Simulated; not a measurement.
# NbN at a changed volume — ¹⁴N nuclear quadrupole resonance

Cell: a COD entry, relaxed with PBE at fixed cell and then changed (volume scaled by 1.02, ions relaxed).

```yaml
crystal:
  lattice:
    - [2.98665, 0.00000, 0.00000]
    - [-1.49333, 2.58652, 0.00000]
    - [0.00000, 0.00000, 5.57468]
  atoms:
    - { symbol: Nb, position: [0.33333, 0.66667, 0.25000] }
    - { symbol: Nb, position: [0.66667, 0.33333, 0.75000] }
    - { symbol: N, position: [0.00000, 0.00000, 0.00000] }
    - { symbol: N, position: [0.00000, 0.00000, 0.50000] }
```

Atoms are numbered from 1 in the order listed; like atoms form one site, named after its first atom.

The numbers come from a DFT calculation (PBE, plane waves and PAW, scalar-relativistic, collinear spin, 420 eV cutoff, Γ-centred 18×18×9 k-points, Fermi–Dirac smearing 0.05 eV). Start moments as typed (μB): 2 on each Nb, none on the rest.

¹⁴N: I = 1, Q = 20.44 mb (year-2017 value). Static lattice, zero field.

(1) The simulated lines lie at 0.291 MHz. What are |C_Q|, η and |V_zz| at N?

## Answers

(1) For I = 1 the lines are ν± = (3/4)|C_Q|(1 ± η/3) and ν₀ = |C_Q|η/2. Here |C_Q| = 0.387 MHz, η = 0.00 and |V_zz| = 0.78 × 10²¹ V/m². The calculation gives V_zz negative; the lines don't show the sign. The site has 6 Nb at 2.22 Å.

An axis of threefold or higher order runs through N, so V_zz lies along it and η is zero.

The run finds no gap above 0.1 eV (a metal, or nearly one), so the gradients can move by 10 % or more with the k-mesh. Without spin–orbit coupling (the program notes it for Nb) the gradients can shift by some per cent, and by up to a factor of two, as the program warns. The start moments die out, and the run ends without spin.

Run time: the run behind this (4 atoms in its input) took 19 s (wall time) on one thread of AMD EPYC 9R14 (Zen 4), with a peak memory of 0.64 GiB. Launch command: `dft run input.yaml --threads 1 --pin off --max-ram 3072MiB --backend cpu --events-out ev --progress --plain --runs-dir out`. The host was shared with other jobs. The program was a development build.
